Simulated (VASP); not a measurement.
# BaTe: GW0, energies updated in G, by functional

BaTe, Fm-3m (no. 225), 2 atoms in the cell.

| Functional | Quasiparticle gap on the mesh (eV) | Gap of the starting point on the mesh (eV) | Quasiparticle gap at the zone centre (eV) | Starting gap at the zone centre (eV) | Correction of the gap between the band edges on the mesh (eV) | Time (s) |
|---|---|---|---|---|---|---|
| LDA | 2.73 | 1.53 | 4.16 | 2.81 | 1.20 | 147 |
| PBE | 2.79 | 1.66 | 4.23 | 2.93 | 1.13 | 112 |
| PBEsol | 2.75 | 1.57 | 4.19 | 2.86 | 1.18 | 116 |
| r2SCAN | 2.95 | 2.03 | 4.40 | 3.34 | 0.92 | 142 |
| HSE06 | 3.03 | 2.41 | 4.49 | 3.78 | 0.63 | 246 |
| PBE0 | 3.26 | 3.11 | 4.72 | 4.51 | 0.14 | 192 |
| HSE03 | 2.98 | 2.20 | 4.43 | 3.56 | 0.77 | 268 |
| SCAN | 2.91 | 2.02 | 4.36 | 3.35 | 0.89 | 148 |

Limits: spin-orbit coupling is left out, which can change the gap by several tenths of an eV or more with Te; the gaps are those between levels on the mesh, so a band edge that lies off it isn't seen; an odd mesh misses the points of the zone boundary, where band edges often lie.

## Input of the first row

INCAR.step1:
```
PREC = Accurate
ENCUT = 300
ISMEAR = 0
SIGMA = 0.05
LASPH = T
LREAL = F
GGA = CA
ALGO = Normal
EDIFF = 1E-8
NELM = 150
LWAVE = T
LCHARG = F
KPAR = 4
```

INCAR.step2, as INCAR.step1 but for:
```
- ALGO = Normal
- NELM = 150
+ ALGO = Exact
+ NELM = 1
+ ISTART = 1
+ NBANDS = 272
+ LOPTICS = T
```

INCAR.step3:
```
PREC = Accurate
ENCUT = 300
ISMEAR = 0
SIGMA = 0.05
LASPH = T
LREAL = F
GGA = CA
ALGO = EVGW0
NBANDS = 272
NBANDSGW = 16
ENCUTGW = 130
NOMEGA = 48
PRECFOCK = Fast
ISTART = 1
LWAVE = F
LCHARG = F
NELMGW = 4
KPAR = 4
```

KPOINTS:
```
k-points
0
Gamma
  3 3 3
```

POSCAR:
```
BaTe
1.0
    0.0000000000      3.4100000000      3.4100000000
    3.4100000000      0.0000000000      3.4100000000
    3.4100000000      3.4100000000      0.0000000000
Ba Te
1 1
Direct
    0.0000000000      0.0000000000      0.0000000000
    0.5000000000      0.5000000000      0.5000000000
```

Commands (each step's output is kept before the next begins):
```
cat potpaw_LDA.64/Ba_sv_GW/POTCAR potpaw_LDA.64/Te_GW/POTCAR > POTCAR
cp INCAR.step1 INCAR
mpirun -np 4 vasp_std > vasp.out
cp INCAR.step2 INCAR
mpirun -np 4 vasp_std > vasp.out
cp INCAR.step3 INCAR
mpirun -np 4 vasp_std > vasp.out
```

Changes of the last row against the first:
```
(all steps)
- GGA = CA
+ METAGGA = SCAN
+ LMIXTAU = True
- cat potpaw_LDA.64/Ba_sv_GW/POTCAR potpaw_LDA.64/Te_GW/POTCAR > POTCAR
+ cat potpaw_PBE.64/Ba_sv_GW/POTCAR potpaw_PBE.64/Te_GW/POTCAR > POTCAR
```

VASP 6.6.1 took 147 s on 4 cores (Intel Xeon Platinum 8259CL @ 2.50GHz (Skylake/Cascade Lake)), a shared host.
